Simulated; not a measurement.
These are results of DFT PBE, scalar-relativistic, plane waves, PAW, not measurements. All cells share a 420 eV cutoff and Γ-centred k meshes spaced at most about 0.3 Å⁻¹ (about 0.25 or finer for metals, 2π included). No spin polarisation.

All energies are static (0 K, no zero-point motion).

Compare these two cells of ScAl3F, each relaxed at this level.

1.

```cif
data_structure
_symmetry_space_group_name_H-M 'P4_2/mcm'
_symmetry_Int_Tables_number 132
_cell_length_a 5.8377
_cell_length_b 5.8377
_cell_length_c 8.4167
_cell_angle_alpha 90.000
_cell_angle_beta 90.000
_cell_angle_gamma 90.000
_cell_volume 286.84
loop_
_atom_site_label
_atom_site_type_symbol
_atom_site_symmetry_multiplicity
_atom_site_Wyckoff_symbol
_atom_site_fract_x
_atom_site_fract_y
_atom_site_fract_z
_atom_site_occupancy
Sc1 Sc 2 a 0.00000 0.00000 0.00000 1
Al1 Al 4 j 0.33627 0.33627 0.50000 1
Al2 Al 2 d 0.50000 0.50000 0.25000 1
F1 F 2 b 0.00000 0.00000 0.25000 1
```

2.

```cif
data_structure
_symmetry_space_group_name_H-M 'P4mm'
_symmetry_Int_Tables_number 99
_cell_length_a 4.5261
_cell_length_b 4.5261
_cell_length_c 6.0158
_cell_angle_alpha 90.000
_cell_angle_beta 90.000
_cell_angle_gamma 90.000
_cell_volume 123.24
loop_
_atom_site_label
_atom_site_type_symbol
_atom_site_symmetry_multiplicity
_atom_site_Wyckoff_symbol
_atom_site_fract_x
_atom_site_fract_y
_atom_site_fract_z
_atom_site_occupancy
Sc1 Sc 1 b 0.50000 0.50000 0.41408 1
Al1 Al 1 b 0.50000 0.50000 0.93767 1
Al2 Al 2 c 0.50000 0.00000 0.71845 1
F1 F 1 a 0.00000 0.00000 0.73935 1
```

Question: Which would you expect to be lower, and how large is the difference?

Answer: Cell 1 is lower, by 79 meV/atom. Cell 1 has space group P4_2/mcm (No. 132), 28.7 Å³/atom and no gap on its mesh; cell 2 has space group P4mm (No. 99), 24.6 Å³/atom and no gap. Counting Al or Sc atoms around F (for each partner element, those within 1.25 times its shortest distance or 1.15 times the sum of covalent radii, where it is the nearest in units of that sum or under 1.3; the shortest distance is added where it is long for a bond), cell 1 has F 2 and cell 2 has F 4 from 2.3 Å. The lower one is the more open, so pressure narrows the difference. In cell 1, Sc is surrounded by 2 F at 2.10 Å and 2 Al at 2.78 Å; around Al on a site of symmetry m2m lie 2 Al at 2.50 Å, 1 Al at 2.70 Å and 1 Sc at 2.78 Å; F has 2 Sc at 2.10 Å; 1 more site not described. In cell 2, Sc has 5 Al at 2.87–2.91 Å, 1 Al at 3.15 Å and 4 F at 3.75 Å; Al on a site of symmetry 4mm has 4 Al at 2.62 Å, 1 Sc at 2.87 Å, 1 Sc at 3.15 Å and 4 F at 3.42 Å; F is surrounded by 4 Al at 2.27 Å, 4 Al at 3.42 Å and 4 Sc at 3.75 Å; 1 more site not described. Both come from invented guesses. The lowest form computed isn't among them: it has the antiperovskite type, space group Pm-3m (No. 221), 17.0 Å³/atom and lies 218 meV/atom below the best shown.

A magnetic state wasn't ruled out in cells without spin, among them P4mm. Cells relaxed within their symmetry can be saddle points. Some structure types and database cells were kept out of the candidates from the start, so a known form may be missing.
